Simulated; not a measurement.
A trial structure of NaGe3O6 was built thus: 4-connected net, bridging atoms on its edges, bridges bent, guests in its cages (R-3m, No. 166) (guest Na). Lengths were set from tabulated atomic sizes, so they are only a guess.

Space group R-3m:H (No. 166). a = 9.616 Å, b = 9.616 Å, c = 5.889 Å, α = 90.00°, β = 90.00°, γ = 120.00°
```tsv
atom	site	symmetry	x	y	z
Na	3a	-3m	0.0000	0.0000	0.0000
Ge	9e	.2/m	0.1667	0.3333	0.3333
O	18g	.2	0.0469	0.3803	0.1667
```

The calculation used an electronic-structure code, DFT PBE, scalar-relativistic, plane waves, PAW. Cutoff 420 eV, Gaussian smearing, Γ-centred meshes. Cell and atoms relax first on a coarse mesh and then on a finer one. In between, the cell is made exact in the group found at 0.06 Å. In metals the finer mesh still leaves noise of several meV/atom or more. The steps can't lower the symmetry of their start. No spin polarisation.

A guess keeps its type if space group and coordination stay and the shape of the cell changes little (axis ratios within about 15 %, angles within 6°); the volume may change.

**Question.** Does this structure survive the relaxation?

**Answer.** It doesn't keep its type. The symmetry stays R-3m (No. 166). The volume per atom shrinks by 7.1 %, from 15.7 to 14.6 Å³. The shortest distance goes from 1.74 Å (Ge–O) to 1.84 Å (Ge–O). The ratio c/a of the conventional cell changes by a factor of 1.59. Counting neighbours within 15 % of an atom's shortest distance, the start has Ge 4, Na 18, O 2 and the end Ge 4, Na 12, O 2. In detail, at the end Na is surrounded by 12 O at 3.02 Å; Ge has 4 O at 1.84 Å; around O lie 2 Ge at 1.84 Å, 4 O at 2.59–2.61 Å, 1 O at 2.86 Å and 2 Na at 3.02 Å.

```yaml
crystal:
  lattice:
    - [4.02359, 2.32302, 2.60366]
    - [-4.02359, 2.32302, 2.60366]
    - [0.00000, -4.64604, 2.60366]
  atoms:
    - { symbol: Na, position: [0.00000, 0.00000, 0.00000] }
    - { symbol: Ge, position: [0.50000, 0.50000, 0.00000] }
    - { symbol: Ge, position: [0.00000, 0.50000, 0.50000] }
    - { symbol: Ge, position: [0.50000, 0.00000, 0.50000] }
    - { symbol: O, position: [0.17780, 0.50000, 0.82220] }
    - { symbol: O, position: [0.82220, 0.50000, 0.17780] }
    - { symbol: O, position: [0.50000, 0.17780, 0.82220] }
    - { symbol: O, position: [0.50000, 0.82220, 0.17780] }
    - { symbol: O, position: [0.82220, 0.17780, 0.50000] }
    - { symbol: O, position: [0.17780, 0.82220, 0.50000] }
```

Energies over the elements count from the elements' standard structures at the same level (O₂ as a molecule), with no fitted energy shifts.

**Question.** At what energy does it end?

**Answer.** −0.95 eV/atom. It lies below the elements, which doesn't yet make it stable against other compounds or structures.

The last run used a 6×6×6 mesh for its 10-atom cell and Gaussian smearing of 0.10 eV. An odd number of electrons in the primitive cell allows no gap without spin; a larger cell or a magnetic state could open one. Symmetry constrained the relaxation, so the result can be a saddle point.

Wall time of the runs with 10 atoms in the input, where recorded: PBE single point, 5.7 s; PBE cell relaxation (2 runs), 40 s to 1.8 min each. They ran on one thread of Intel Xeon Platinum 8488C (Sapphire Rapids). Launch command: `dft run input.yaml --threads 1 --pin off --max-ram 2560MiB --backend cpu --events-out ev --progress --plain --runs-dir out`. The times give a sense of scale, and aren't a controlled comparison. The hosts were shared, so the times are rough. The program was a development build.
